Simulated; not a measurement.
HfB2 in the AlB2-type structure

Computed with an electronic-structure code (plane waves, PAW, 420 eV cutoff): PBEsol, scalar-relativistic, no spin polarisation, Γ-centred 12×12×10 mesh, 0.05 eV Gaussian smearing. The datasets are the program's generated set soft_2.

```
CELL_PARAMETERS angstrom
3.12755 0.00000 0.00000
-1.56377 2.70854 0.00000
0.00000 0.00000 3.44669
ATOMIC_POSITIONS crystal
Hf 0.00000 0.00000 0.00000
B 0.33333 0.66667 0.50000
B 0.66667 0.33333 0.50000
```

The start was a prototype's sites filled with these elements; the Crystallography Open Database holds the compound in this structure.

The cell has space group P6/mmm (read at 0.01 Å). In it the stress is -0.05, -0.05, 0.01, 0.00, 0.00, 0.00 GPa and the largest force component 0.000 eV/Å. Each change below starts from this cell, without further relaxation. Stress is in GPa, positive in compression, in the order xx, yy, zz, yz, xz, xy; energies are counted from the cell above and are free energies with the smearing's entropy, which match forces and stress in a metal.

Question: What happens when atom 1 (Hf) is moved by 0.20 Å along z?

Answer: The energy changes by 333.3 meV per cell, and the force on it along the shift is -3.401 eV/Å (−F/u = 17.00 eV/Å²). Stress: 4.71, 4.71, 6.02, 0.00, 0.00, 0.00.
| atom | Fx (eV/Å) | Fy | Fz |
| --- | --- | --- | --- |
| Hf1 | 0.000 | 0.000 | -3.401 |
| B2 | 0.000 | 0.000 | 1.700 |
| B3 | 0.000 | 0.000 | 1.700 |
In a harmonic crystal the energy would rise by −½F·u = ½ × 17.00 × 0.20² eV = 340.1 meV, which matches.

Question: What stress follows from an engineering strain of 2 % in yz, atoms carried along?

Answer: -0.04, 0.08, 0.27, -5.36, 0.00, 0.00 GPa; the energy changes by 9.8 meV per cell.
The change of the stress over the strain gives a clamped-atom stiffness of about 268 GPa for this component.
In a harmonic crystal the energy would rise by V(½Cε² − σ₀ε), with σ₀ the stress of the unstrained cell, = 9.8 meV, which matches.

Scalar-relativistic only: spin–orbit splittings of the heavy atoms' levels are missing.

The boron sheets in HfB2 are strongly tied together through the metal: both the rigid shift of the Hf sublattice against boron and the yz shear meet strong resistance. This fits the usual bonding picture, in which Hf donates charge to the graphite-like boron net while Hf 5d–B 2p covalency links the layers, unlike the weak interlayer contact in graphite.

The shift follows the polar zone-centre mode along z, so 17.00 eV/Å² describes all Hf atoms moving together, not one atom in a fixed crystal. The energy lies slightly below the estimate from the final force, which implies mild hardening, and the compressive stress shows that the displaced lattice would tend to expand. Both probably reflect short-range repulsion as Hf approaches one boron sheet.

For the shear, symmetry allows no linear coupling to an internal displacement, so 268 GPa should also approximate the relaxed C44. It does not establish the stiffness within the boron sheets, where B–B bonds carry much of the load.

Cost: 3 timed runs behind this (PBEsol single point; inputs of 3 atoms) took 1.2 to 1.9 s of wall time each, on 4 threads (processor not recorded). The program was a development build.
